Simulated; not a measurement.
SrCl₂ as a single layer and stacked, in a plane-wave code: the sheet was relaxed with r2SCAN, the bulk with r2SCAN+rVV10. Simulated, non-magnetic, generated structures, which need not be known phases.

1T monolayer:
```cif
data_structure
_symmetry_space_group_name_H-M 'P 1'
_symmetry_Int_Tables_number 1
_cell_length_a 4.4316
_cell_length_b 4.4316
_cell_length_c 30.6434
_cell_angle_alpha 90.000
_cell_angle_beta 90.000
_cell_angle_gamma 120.000
_cell_volume 521.17
loop_
_atom_site_label
_atom_site_type_symbol
_atom_site_fract_x
_atom_site_fract_y
_atom_site_fract_z
_atom_site_occupancy
Sr1 Sr 0.00000 0.00000 0.29370 1
Cl1 Cl 0.33333 0.66667 0.33915 1
Cl2 Cl 0.66667 0.33333 0.24826 1
```
The sheet repeats along a and b alone.

CdI2 type:
Space group P-3m1 (No. 164). a = 4.407 Å, b = 4.407 Å, c = 5.596 Å, α = 90.00°, β = 90.00°, γ = 120.00°
```json
{"atom": "Sr", "site": "1a", "symmetry": "-3m.", "x": "0.0000", "y": "0.0000", "z": "0.0000"}
{"atom": "Cl", "site": "2d", "symmetry": "3m.", "x": "0.3333", "y": "0.6667", "z": "0.2487"}
```

Bulk gaps (eV; d direct, i indirect): CdI2 type: PBE 5.16 d (Γ), r2SCAN 5.79 d (Γ), HSE06 6.45 d (Γ), PBE0 7.19 d (Γ).

Task: What happens to the gap in the single layer?

Result: PBE 5.80 i (K–Γ (0.60) → Γ), r2SCAN 6.61 i (K–Γ (0.59) → Γ), HSE06 7.11 i (K–Γ (0.59) → Γ), PBE0 7.85 i (K–Γ (0.59) → Γ) eV. With PBE that is +0.64 eV against CdI2 type. With r2SCAN that is +0.82 eV against CdI2 type. With HSE06 that is +0.65 eV against CdI2 type. With PBE0 that is +0.66 eV against CdI2 type.

Task: How does the in-plane lattice length compare?

Result: 4.432 Å in the sheet, 4.407 Å in CdI2 type (the functionals differ).

Spin-orbit coupling is left out.

Where an edge lies off the special points, it is a point of the mesh or the k point where a search put PBE's edge or least direct gap, reused for the other functionals, whose own edges may lie a little apart; PBE's own value is read along its path and can be a few hundredths of an eV high.

The meshes of the hybrids are coarse, so their gaps aren't converged to the digits shown.

For some runs the program warns that the potential is rough where the density is thin, which bears on the empty states there.

Run times: 13 timed runs behind this (inputs of 3 atoms) needed 3.6 to 77 s of wall time each (median 22 s), on 2 threads of AMD EPYC 7R13 (Zen 3) or Arm Neoverse V1, plus one NVIDIA H100 GPU for 4 of the runs. Among them: PBE band structure (2 runs), 3.6 to 5.3 s each on 2 threads; PBE relaxation, 22 s on one NVIDIA H100 GPU, with 2 threads; r2SCAN relaxation, 26 s on one NVIDIA H100 GPU, with 2 threads; PBE0 single point (2 runs), 49 to 77 s each on 2 threads, plus one NVIDIA H100 GPU for one of the runs. This isn't a like-for-like benchmark. The hosts were shared with other jobs. The program was a development build.
